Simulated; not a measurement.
The calculation used an electronic-structure code, DFT PBE, scalar-relativistic, plane waves, PAW. Settings: cutoff 420 eV, Γ-centred meshes spaced at most about 0.3 Å⁻¹, and about 0.25 Å⁻¹ or finer for metals (2π included), Gaussian smearing. No spin polarisation.

Each guess is relaxed in cell and atoms at zero pressure, on a coarse mesh first where it starts far from rest and then on a converged one. The steps can't lower the symmetry of the start, but it can rise. Energies are static (0 K, no zero-point motion).

Two unrelaxed guesses for Hf₃Si₂W:

A.

```yaml
crystal:
  lattice:
    - [3.62017, 0.00000, 0.00000]
    - [0.00000, 3.62017, 0.00000]
    - [0.00000, 0.00000, 7.97531]
  atoms:
    - { symbol: Hf, position: [0.50000, 0.50000, 0.00000] }
    - { symbol: Hf, position: [0.00000, 0.50000, 0.37863] }
    - { symbol: Hf, position: [0.50000, 0.00000, 0.62137] }
    - { symbol: Si, position: [0.00000, 0.50000, 0.73761] }
    - { symbol: Si, position: [0.50000, 0.00000, 0.26239] }
    - { symbol: W, position: [0.00000, 0.00000, 0.00000] }
```

B.

```yaml
crystal:
  lattice:
    - [2.70472, 1.56157, 4.28377]
    - [-2.70472, 1.56157, 4.28377]
    - [0.00000, -3.12314, 4.28377]
  atoms:
    - { symbol: Hf, position: [0.00000, 0.50000, 0.00000] }
    - { symbol: Hf, position: [0.50000, 0.00000, 0.00000] }
    - { symbol: Hf, position: [0.00000, 0.00000, 0.50000] }
    - { symbol: Si, position: [0.62504, 0.62504, 0.62504] }
    - { symbol: Si, position: [0.37496, 0.37496, 0.37496] }
    - { symbol: W, position: [0.00000, 0.00000, 0.00000] }
```

Question: Where do they end, and which end is lower?

Answer: A ends lower, by 1.15 eV/atom. A: P-4m2 at 17.4 Å³/atom → P-4m2 at 18.0 Å³/atom; B: R-3m at 18.1 Å³/atom → R-3m at 20.1 Å³/atom. Counting Si atoms around Hf and W (those within 1.25 times the shortest such distance or 1.15 times the sum of covalent radii, 1.27 where that leaves under three; the shortest distance is added where it exceeds 1.18 times the sum of covalent radii; a slash parts the counts of unlike sites), the end of A has Hf 4/5, W 4 and the end of B has Hf 6, W 6 from 3.3 Å. End of A. Conventional cell: a = 3.831 Å, c = 7.372 Å. Hf on a site of symmetry -4m2 is surrounded by 4 W at 2.71 Å, 4 Si at 2.73 Å, 4 Hf at 3.29 Å and 4 Hf at 3.83 Å; around Si lie 2 W at 2.73 Å and 7 Hf at 2.73–2.81 Å; W is surrounded by 4 Hf at 2.71 Å, 4 Si at 2.73 Å and 4 Hf at 3.29 Å; 1 more site not described. End of B. Conventional cell: a = 5.713 Å, c = 12.803 Å. Hf has 2 W at 2.70 Å, 4 Hf at 2.86 Å, 2 Si at 3.05 Å and 4 Si at 3.32 Å; Si is surrounded by 3 Hf at 3.05 Å, 6 Hf at 3.32 Å, 3 W at 3.33 Å and 4 Si at 3.40–3.41 Å; around W lie 6 Hf at 2.70 Å and 6 Si at 3.33 Å.

Ends held by symmetry can be saddle points. These runs have no spin–orbit coupling, which can matter for Hf and W.
